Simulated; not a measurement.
Computed with DFT PBE, scalar-relativistic, plane waves, PAW. Cutoff 420 eV, Γ-centred meshes of about 0.25 Å⁻¹ or finer for metals and 0.3 Å⁻¹ for insulators (2π included), Gaussian smearing. No spin polarisation.

Relaxed structures of AlSi2N, with energies over the first row. Coordination counts Al or Si atoms around N (for each partner element, those within 1.25 times its shortest distance or 1.15 times the sum of covalent radii, where it is the nearest in units of that sum or under 1.3).

```tsv
#	form	sites	V (Å³/atom)	coordination	ΔE (meV/atom)
1	Pmn2_1	Al 2a; Si 2a, 2a; N 2a	15.0	N 4	0
2	P3m1	Al 1b; Si 1c, 1b; N 1c	15.4	N 4	96
3	R3m	Al 3a; Si 3a, 3a; N 3a	15.3	N 4	108
4	Pmm2	Al 1a; Si 1d, 1c; N 1b	14.4	N 4	148
```

A further structure, relaxed alike:

```cif
data_structure
_symmetry_space_group_name_H-M 'P3m1'
_symmetry_Int_Tables_number 156
_cell_length_a 3.4977
_cell_length_b 3.4977
_cell_length_c 11.5780
_cell_angle_alpha 90.000
_cell_angle_beta 90.000
_cell_angle_gamma 120.000
_cell_volume 122.66
loop_
_atom_site_label
_atom_site_type_symbol
_atom_site_symmetry_multiplicity
_atom_site_Wyckoff_symbol
_atom_site_fract_x
_atom_site_fract_y
_atom_site_fract_z
_atom_site_occupancy
Al1 Al 1 b 0.33333 0.66667 0.99694 1
Al2 Al 1 c 0.66667 0.33333 0.20491 1
Si1 Si 1 c 0.66667 0.33333 0.79636 1
Si2 Si 1 b 0.33333 0.66667 0.71051 1
Si3 Si 1 b 0.33333 0.66667 0.50759 1
Si4 Si 1 c 0.66667 0.33333 0.42050 1
N1 N 1 c 0.66667 0.33333 0.95414 1
N2 N 1 b 0.33333 0.66667 0.15904 1
```

Task: Place it among the others.

Result: It falls between rows 1 and 2, 50 meV/atom above row 1, with space group P3m1 (No. 156) and 15.3 Å³/atom. Counting Al or Si atoms around N, this cell and row 1 both have N 4. This cell and row 1 both hold Si–Si nets. Around Al on its first site lie 1 N at 1.88 Å and 3 N at 2.08 Å; around Al on its second site lie 3 N at 2.09 Å and 1 Si at 2.50 Å; around Si on its first site lie 1 N at 1.83 Å and 3 Si at 2.25 Å; N on its first site is surrounded by 1 Si at 1.83 Å and 3 Al at 2.08 Å; 4 more sites not described.

For metals, differences of a few meV/atom aren't resolved. Trial moments fell under 0.15 μB along the way in Pmn2_1, P3m1, R3m and Pmm2; another start might hold them. With atoms moved at random, row 1, row 2 and the further cell came back. Row 3 and row 4 had no clear such test and can be saddle points.

Wall-clock times, where recorded: PBE single point (10 runs, 4 to 8 atoms), 19 to 83 s each on one thread; PBE cell relaxation (5 runs, 4 to 8 atoms), 66 s to 5.6 min each on one thread; PBE phonon run, 15 min on 3 threads. They ran on Intel Xeon at 2.5 GHz (Skylake/Cascade Lake). Launch command of the longest: `dft run input.yaml --threads 3 --pin off --max-ram 7680MiB --backend cpu --events-out ev --progress --plain --runs-dir out`. The times give a sense of scale, and aren't a controlled comparison. The hosts were shared, so the times are rough. The program was a development build.
